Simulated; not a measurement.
**Charge transition levels of Fe started in the widest void in diamond Ge**

Supercell of 65 atoms (a = 11.351 Å, b = 11.351 Å, c = 11.351 Å, α = 90.00°, β = 90.00°, γ = 90.00°), the single k point (¼, ¼, ¼) without its symmetry partners, the program with PAW and plane waves, without spin–orbit coupling. Each charge state was relaxed with PBEsol; where several starts ran, each row takes the lowest. The valence top and gap of the host come from its small cell on a dense mesh, with the band extrema sought between the mesh points, lined up by the mean potential. Energies hold the monopole and alignment terms (assumed dielectric constant 16.0) and put the Fermi level at the host's valence top.

PBEsol (host gap 0.00 eV):

```tsv
charge	energy less that of q = +2 (eV)	moment (μB)	nearest atoms to the placed atom or the middle of the vacant sites (Å)
+2	0.000	4.0	Ge 2.50, Ge 2.50, Ge 2.50, Ge 2.52
+1	-0.279	3.0	Ge 2.47, Ge 2.49, Ge 2.51, Ge 2.56
0*	-0.228	2.1	Ge 2.42, Ge 2.50, Ge 2.52, Ge 2.53
```

**Question.** Where do the PBEsol transition levels lie? A level (q/q′) is [E(q′) − E(q)]/(q − q′).

**Answer.** Among the charges computed, from the valence top: (+2/+1) at -0.28 eV, below the gap; (+1/0) at 0.05 eV (with a starred state), above the gap.

* the charge sits partly or wholly in a band of the host, so this cell can't place a level with this state, and a match or miss with it says little.

A level within a few tenths of an eV of an edge may be shallow, or near the edge only because that functional's gap is too small. A cell of this size at one k point can't place a shallow carrier.

Each state relaxed from few starts and may have missed a lower structure; the structure can change with the charge, also beyond the atoms listed.

PBEsol closes or nearly closes the host's gap, so its charge states and levels have no sound basis.

By PBEsol the host's top filled band at this k point lies 0.33 eV below the valence top and its lowest empty band 0.19 eV above the conduction edge. A charge in those bands shifts the levels by as much, and the point-charge term doesn't apply to it.

A level outside the gap means that one of its two charge states isn't stable for a Fermi level in the gap, in this cell.

Cost: 5 of the runs behind this took 1.9 to 23 s of wall time each (median 19 s), on 7 to 8 threads of Arm Neoverse V2, plus one NVIDIA GB300 GPU for 4 of the runs. Of these: PBEsol single point (2 runs), 1.9 s each on 7 to 8 threads, plus one NVIDIA GB300 GPU for one of the runs; PBEsol relaxation (2 runs, 65 atoms), 19 to 20 s each on one NVIDIA GB300 GPU, with 8 threads. Launch command of the longest: `dft run in.yaml --threads 8 --pin off --max-ram 118750MiB --runs-dir r --events-out ev --progress --plain --backend cuda --devices 0,`. This isn't a like-for-like benchmark. The machines were shared with other jobs. The program was a development build.
